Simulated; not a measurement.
Y3BN4 as one 8-atom ordering (P3m1) on the wurtzite lattice (no longer in that coordination), relaxed with r2SCAN. Space group P3m1 (No. 156), trigonal; a = 3.685 Å, c = 10.732 Å in the conventional setting, 15.77 Å³ an atom. Around B lie 4 N at 1.39–2.18 Å; around Y lie 4 N at 2.25 Å; around Y lie 5 N at 2.20–2.42 Å; around Y lie 4 N at 2.26 Å; around N lie 1 B at 1.39 Å and 3 Y at 2.20 Å; around N lie 4 Y at 2.25–2.26 Å; around N lie 4 Y at 2.25–2.29 Å; around N lie 3 B at 2.18 Å and 2 Y at 2.26–2.42 Å.

```cif
data_structure
_symmetry_space_group_name_H-M 'P 1'
_symmetry_Int_Tables_number 1
_cell_length_a 3.6849
_cell_length_b 3.6849
_cell_length_c 10.7317
_cell_angle_alpha 90.000
_cell_angle_beta 90.000
_cell_angle_gamma 120.000
_cell_volume 126.20
loop_
_atom_site_label
_atom_site_type_symbol
_atom_site_fract_x
_atom_site_fract_y
_atom_site_fract_z
_atom_site_occupancy
B1 B 0.33333 0.66667 0.02675 1
Y1 Y 0.33333 0.66667 0.48906 1
Y2 Y 0.66667 0.33333 0.20707 1
Y3 Y 0.66667 0.33333 0.77050 1
N1 N 0.33333 0.66667 0.15599 1
N2 N 0.33333 0.66667 0.69888 1
N3 N 0.66667 0.33333 0.42024 1
N4 N 0.66667 0.33333 0.98150 1
```

4 runs of the program on this cell differ in the functional (and in the settings that go with it). Levels are in eV from each run's valence top; v1 is the last filled band, c1 the first empty one.

Run A, mean stress +1.1 GPa (compression positive):
```tsv
point	v2	v1	c1	c2
Γ	-0.48	-0.48	0.43	3.26
M	-0.05	-0.04	2.47	3.25
K	-0.37	-0.17	2.70	3.29
A	-0.49	-0.49	0.55	3.18
```

Run B, mean stress -1.5 GPa (compression positive):
```tsv
point	v2	v1	c1	c2
Γ	-0.30	-0.30	1.72	4.95
M	-0.24	-0.05	4.20	5.02
K	-0.47	-0.32	4.48	5.10
A	-0.30	-0.30	1.83	4.84
```

Run C, mean stress 0.0 GPa (compression positive):
```tsv
point	v2	v1	c1	c2
Γ	-0.46	-0.46	0.56	3.68
M	-0.08	-0.05	2.76	3.62
K	-0.38	-0.20	3.04	3.66
A	-0.47	-0.47	0.67	3.58
```

Run D, mean stress -1.5 GPa (compression positive):
```tsv
point	v2	v1	c1	c2
Γ	-0.33	-0.33	1.08	4.24
M	-0.23	-0.05	3.47	4.30
K	-0.46	-0.32	3.76	4.38
A	-0.34	-0.34	1.18	4.14
```

Q: Match the runs to PBE, r2SCAN, HSE06, PBE0.

A: A is PBE, B is PBE0, C is r2SCAN, D is HSE06. In order of the gap: PBE 0.43, r2SCAN 0.56, HSE06 1.08, PBE0 1.72 eV. The stress vanishes for r2SCAN, which relaxed the cell.

No spin polarisation. The prototype was imposed, so other structures may be more stable.

The program warns that its thresholds are loose for a hybrid's stress.

The meshes of the hybrids are coarse, so their gaps aren't converged to the digits shown.

Wall times with 8 atoms in the input: PBE band structure, 14 s; r2SCAN single point, 19 s; r2SCAN relaxation, 47 s; PBE relaxation, 64 s; PBE0 single point, 2 min; HSE06 single point, 2.2 min. They ran on 4 threads of Intel Xeon Platinum 8259CL (Skylake/Cascade Lake). Launch command: `dft run input.yaml --threads 4 --pin off --max-ram 6451MiB --backend cpu --events-out ev --progress --plain --runs-dir out`. Each time covers all that its run computed. The hosts were shared, and the program was a development build.
